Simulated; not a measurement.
The cell is La3InN4 as one 8-atom ordering (P3m1) on the wurtzite lattice; cell and atoms were relaxed with r2SCAN. Space group P3m1 (No. 156), trigonal; conventional cell a = 3.997 Å, c = 11.816 Å, 20.44 Å³ an atom. Around In lie 4 N at 2.14–2.34 Å; around La lie 4 N at 2.39–2.48 Å; around La lie 4 N at 2.36–2.50 Å; around La lie 4 N at 2.41–2.48 Å; around N lie 1 In at 2.14 Å and 3 La at 2.36 Å; around N lie 4 La at 2.41–2.48 Å; around N lie 4 La at 2.39–2.50 Å; around N lie 3 In at 2.34 Å and 1 La at 2.48 Å.

```cif
data_structure
_symmetry_space_group_name_H-M 'P3m1'
_symmetry_Int_Tables_number 156
_cell_length_a 3.9972
_cell_length_b 3.9972
_cell_length_c 11.8156
_cell_angle_alpha 90.000
_cell_angle_beta 90.000
_cell_angle_gamma 120.000
_cell_volume 163.50
loop_
_atom_site_label
_atom_site_type_symbol
_atom_site_symmetry_multiplicity
_atom_site_Wyckoff_symbol
_atom_site_fract_x
_atom_site_fract_y
_atom_site_fract_z
_atom_site_occupancy
In1 In 1 b 0.33333 0.66667 0.99975 1
La1 La 1 b 0.33333 0.66667 0.48889 1
La2 La 1 c 0.66667 0.33333 0.22311 1
La3 La 1 c 0.66667 0.33333 0.75704 1
N1 N 1 b 0.33333 0.66667 0.18099 1
N2 N 1 b 0.33333 0.66667 0.69865 1
N3 N 1 c 0.66667 0.33333 0.43486 1
N4 N 1 c 0.66667 0.33333 0.96671 1
```

The questions ask for values computed with an electronic-structure code on this geometry. Non-magnetic throughout. Whether this structure exists isn't addressed.

Given (12×12×2 mesh): With r2SCAN the bands overlap by 0.20 eV (counted from 1, band 33 peaks at H and band 34 bottoms out at Γ): no gap.

Q: How does the gap change from r2SCAN to PBE (12×12×2)?

A: PBE gives no gap: the lowest nominally empty band dips 0.32 eV below the top of the last filled one (its bottom at Γ, the top at H), so the cell is a metal or semimetal at this level.

Q: What does PBE+SOC give for the gap (12×12×2 mesh)?

A: With PBE+SOC the bands overlap by 0.38 eV (counted from 1, band 66 peaks at H and band 67 bottoms out at Γ): no gap. Spin-orbit coupling itself accounts for -0.06 eV.

Q: How does the gap change from r2SCAN to HSE06 (6×6×2)?

A: With HSE06 the valence top lies at H and the conduction bottom at Γ, 0.36 eV higher; the smallest vertical gap, at Γ, is 1.51 eV.

Q: What do these levels agree on?

A: The levels disagree on the kind of gap: indirect with HSE06; no gap with PBE, PBE+SOC, r2SCAN.

Only the levels marked +SOC include spin-orbit coupling.

The meshes of the hybrids are coarse, so their gaps aren't converged to the digits shown.

Time and hardware: 6 timed runs behind this (inputs of 8 atoms) needed 6.3 to 71 s of wall time each (median 31 s), on 2 threads of AMD EPYC 7R13 (Zen 3), plus one NVIDIA H100 GPU for 2 of the runs. For example: PBE band structure, 20 s on 2 threads; r2SCAN single point, 24 s on 2 threads; r2SCAN relaxation, 38 s on 2 threads; PBE relaxation, 38 s on 2 threads; HSE06 single point, 71 s on one NVIDIA H100 GPU, with 2 threads. Each time covers all that its run computed. The hosts were shared, so the times are rough. The program was a development build.
